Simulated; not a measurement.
Theory: DFT PBE, scalar-relativistic, plane waves, PAW. Cutoff 420 eV, Γ-centred meshes of about 0.25 Å⁻¹ or finer for metals and 0.3 Å⁻¹ for insulators (2π included), Gaussian smearing. No spin polarisation. Cell and atoms relax within the symmetry of the start, first on a coarse mesh.

One candidate of a structure search for Hf₃O was a cell proposed by chemical analogy (P6_3/mmc), with a guessed size:

```cif
data_structure
_symmetry_space_group_name_H-M 'P 1'
_symmetry_Int_Tables_number 1
_cell_length_a 3.1800
_cell_length_b 3.1800
_cell_length_c 15.0000
_cell_angle_alpha 90.000
_cell_angle_beta 90.000
_cell_angle_gamma 120.000
_cell_volume 131.36
loop_
_atom_site_label
_atom_site_type_symbol
_atom_site_fract_x
_atom_site_fract_y
_atom_site_fract_z
_atom_site_occupancy
Hf1 Hf 0.33333 0.66667 0.08330 1
Hf2 Hf 0.66667 0.33333 0.91670 1
Hf3 Hf 0.33333 0.66667 0.41670 1
Hf4 Hf 0.66667 0.33333 0.58330 1
Hf5 Hf 0.33333 0.66667 0.75000 1
Hf6 Hf 0.66667 0.33333 0.25000 1
O1 O 0.00000 0.00000 0.00000 1
O2 O 0.00000 0.00000 0.50000 1
```

Task: What does it relax into?

Result: It goes from P6_3/mmc at 16.4 Å³/atom to P6_3/mmc at 17.6 Å³/atom. Conventional cell: a = 3.246 Å, c = 15.393 Å. Hf on a site of symmetry 3m is surrounded by 3 O at 2.31 Å and 12 Hf at 3.12–3.29 Å; Hf on a site of symmetry -6m2 has 12 Hf at 3.12–3.25 Å; O is surrounded by 6 Hf at 2.31 Å.

```cif
data_structure
_symmetry_space_group_name_H-M 'P6_3/mmc'
_symmetry_Int_Tables_number 194
_cell_length_a 3.2458
_cell_length_b 3.2458
_cell_length_c 15.3931
_cell_angle_alpha 90.000
_cell_angle_beta 90.000
_cell_angle_gamma 120.000
_cell_volume 140.44
loop_
_atom_site_label
_atom_site_type_symbol
_atom_site_symmetry_multiplicity
_atom_site_Wyckoff_symbol
_atom_site_fract_x
_atom_site_fract_y
_atom_site_fract_z
_atom_site_occupancy
Hf1 Hf 4 f 0.33333 0.66667 0.08768 1
Hf2 Hf 2 d 0.33333 0.66667 0.75000 1
O1 O 2 a 0.00000 0.00000 0.00000 1
```

Task: Compare it with the best structure found for Hf₃O at this level.

Result: It lies 134 meV/atom above the lowest cell, which is no proven ground state. That cell is of the anti-AlF3 type. Space group R-3c (No. 167), trigonal, a = 5.597 Å, c = 15.401 Å. Around Hf lie 2 O at 2.26 Å and 12 Hf at 3.17–3.27 Å; O is surrounded by 6 Hf at 2.26 Å. Counting Hf atoms around O (those within 1.25 times the shortest such distance or 1.15 times the sum of covalent radii, 1.27 where that leaves under three), the guess's end and the lowest cell both have O 6. The lowest cell has 17.4 Å³/atom and no gap on its mesh; the guess's end has none either.

Spin–orbit coupling, which can matter for Hf, is left out. The guess's end is held by its symmetry and can be a saddle point. Some types were kept out of the candidates beforehand, so the set may lack a known form.

The relaxation keeps the hexagonal close-packed Hf framework and the oxygen order of the guess, so the 134 meV/atom is mainly the price of putting the oxygen in the wrong octahedral holes. Both cells give O six Hf neighbours. In the guess, however, every third interlayer gap is completely filled and the others are empty, so the OHf₆ octahedra share edges and Hf has either three O neighbours or none. The anti-AlF₃ arrangement spreads the oxygen over all the gaps, with corner-sharing octahedra and two O around each Hf. This probably lowers the repulsion between the negatively charged oxygens and the local strain, in line with the shorter Hf–O contacts, 2.26 against 2.31 Å. The missing gap is expected, since oxygen takes up only part of the Hf valence electrons and leaves the rest in metallic d states. The preference for dispersed oxygen fits the known interstitial ordering in oxygen-rich α-Hf, but the comparison doesn't show whether Hf₃O resists separation into oxygen-poorer metal and HfO₂.

Timing: 3 of the runs behind this (PBE cell relaxation; inputs of 8 atoms) needed 41 s to 3.8 min of wall time each, on one thread of Arm Neoverse V2. Launch command: `dft run input.yaml --threads 1 --pin off --max-ram 2560MiB --backend cpu --events-out ev --progress --plain --runs-dir out`. The hosts were shared, and the program was a development build.
